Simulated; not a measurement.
Relaxing GeSe in the wurtzite type

First guess:

```yaml
crystal:
  lattice:
    - [3.97257, 0.00000, 0.00000]
    - [-1.98628, 3.44034, 0.00000]
    - [0.00000, 0.00000, 6.47528]
  atoms:
    - { symbol: Ge, position: [0.33333, 0.66667, 0.00000] }
    - { symbol: Ge, position: [0.66667, 0.33333, 0.50000] }
    - { symbol: Se, position: [0.33333, 0.66667, 0.37600] }
    - { symbol: Se, position: [0.66667, 0.33333, 0.87600] }
```

These are results of an electronic-structure code, DFT, PBE, PAW with the program's default frozen-core files, scalar-relativistic, not measurements.

Cell and atoms relax within the symmetry of the start on a 11×11×6 k mesh with 0.05 eV Fermi–Dirac smearing.

The start is built from a prototype, known or not as a phase of this compound; the cutoff is 420 eV.

Q: What is the pressure of the first guess?

A: 24.7 GPa.

Q: What does it relax to?

A: a = 4.790 Å, b = 4.790 Å, c = 5.866 Å, α = 90.00°, β = 90.00°, γ = 120.00° (conventional cell), 29.14 Å³ per atom:
```cif
data_structure
_symmetry_space_group_name_H-M 'P6_3mc'
_symmetry_Int_Tables_number 186
_cell_length_a 4.7903
_cell_length_b 4.7903
_cell_length_c 5.8659
_cell_angle_alpha 90.000
_cell_angle_beta 90.000
_cell_angle_gamma 120.000
_cell_volume 116.57
loop_
_atom_site_label
_atom_site_type_symbol
_atom_site_symmetry_multiplicity
_atom_site_Wyckoff_symbol
_atom_site_fract_x
_atom_site_fract_y
_atom_site_fract_z
_atom_site_occupancy
Ge1 Ge 2 b 0.33333 0.66667 0.96602 1
Se1 Se 2 b 0.33333 0.66667 0.40998 1
```

Q: How much energy does the relaxation release?

A: 636 meV/atom.

Time and hardware: the run behind this (4 atoms in its input) took 4.2 min (wall time) on one thread (processor not recorded). The program was a development build.
